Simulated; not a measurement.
## SCF settings study, BPO4

The cell (6 atoms) is BPO4 as a thin unrelaxed slab with vacuum.

```
P B O
1.0
     4.45650    0.00000    0.00000
    -2.03330    3.84430    0.00000
     0.00000    0.00000   13.33669
P B O
1 1 4
Cartesian
  3.0560 0.5980 2.0512
  0.8138 1.8106 2.9840
  2.1248 1.3424 3.0328
  -0.0046 0.7306 2.5132
  0.6486 2.9214 2.0292
  2.9157 1.2193 0.6291
```

Atoms are numbered from 1 in the order listed.

Level of theory: DFT, PBEsol, PAW, plane waves, scalar-relativistic.

```yaml
plane_wave_cutoff: 420 eV
k_point_mesh: 5×5×1 (Γ-centred)
occupations: Fermi–Dirac smearing, 0.1 eV
spin: off
```

The starting density is a sum of atomic densities corrected by a trained network, so it is already close to self-consistency.

The run was started with:
```sh
dft run input.yaml --threads 2 --pin off --max-ram 5120MiB --backend cpu --events-out ev --progress --plain --runs-dir out
```

Machine: 2 threads of Arm Neoverse V1, with other jobs on the host.

One run per row. The search for lower states is off throughout, and rows that name a mixer don't switch to direct minimisation unless they say so. “A, then B” is a new run with the settings A changed by B. Counts include iterations that the program adds to test a close or to solve more bands, and some failed runs stop two short of their limit.

| settings | iteration limit | outcome | wall time (s) | result against the default run |
| --- | --- | --- | --- | --- |
| default SCF settings | default | converged in 9 iterations | 5.6 | reference |
| 1 band beyond the filled ones | 60 | converged in 9 iterations | 3.7 | the same free energy |
| Anderson, β 0.8, history 12, no preconditioner | 60 | converged in 12 iterations | 3.7 | the same free energy |
| linear mixing, β 0.7, Kerker | 60 | not converged after 60 iterations | 20 | cycles |
| linear mixing, β 0.7, Kerker, then mixing history raised to 8 | 60 | converged in 19 iterations | 5.6 | the same free energy |
| linear mixing, β 0.7, Kerker, then iteration limit raised to 200 | 200 | not converged after 200 iterations | 81 | cycles |
| linear mixing, β 0.7, Kerker, then a switch to direct minimisation allowed after 20 iterations, with a limit of 100 | 100 | converged in 27 iterations | 22 | the same free energy |
| linear mixing, β 0.7, Kerker, then preconditioner removed | 60 | not converged after 60 iterations | 150 | cycles |
| Broyden, β 0.3, history 8, no preconditioner | 60 | converged in 9 iterations | 3.6 | the same free energy |
| Broyden, β 0.5, preconditioner LDOS | 60 | converged in 9 iterations | 3.7 | the same free energy |
| fixed occupations | 60 | converged in 9 iterations | 3.3 | free energy unchanged, zero-width estimate shifted by -0.1 meV/atom, forces change by up to 0.005 eV/Å |
| Anderson, β 0.2, history 4, no preconditioner | 60 | converged in 12 iterations | 4 | the same free energy |
| Broyden, β 0.7, history 4, no preconditioner | 60 | converged in 12 iterations | 4.3 | the same free energy |
| 2 bands beyond the filled ones | 60 | converged in 10 iterations | 3.6 | the same free energy |

With the default settings (MSR1 mixing, preconditioner Resta) the run converges, without spin polarisation. At the default threshold and band count the same state takes 9 iterations at best (“default SCF settings”) and 27 at worst (“linear mixing, β 0.7, Kerker, then a switch to direct minimisation allowed after 20 iterations, with a limit of 100”). 3 of 14 runs gave no result.
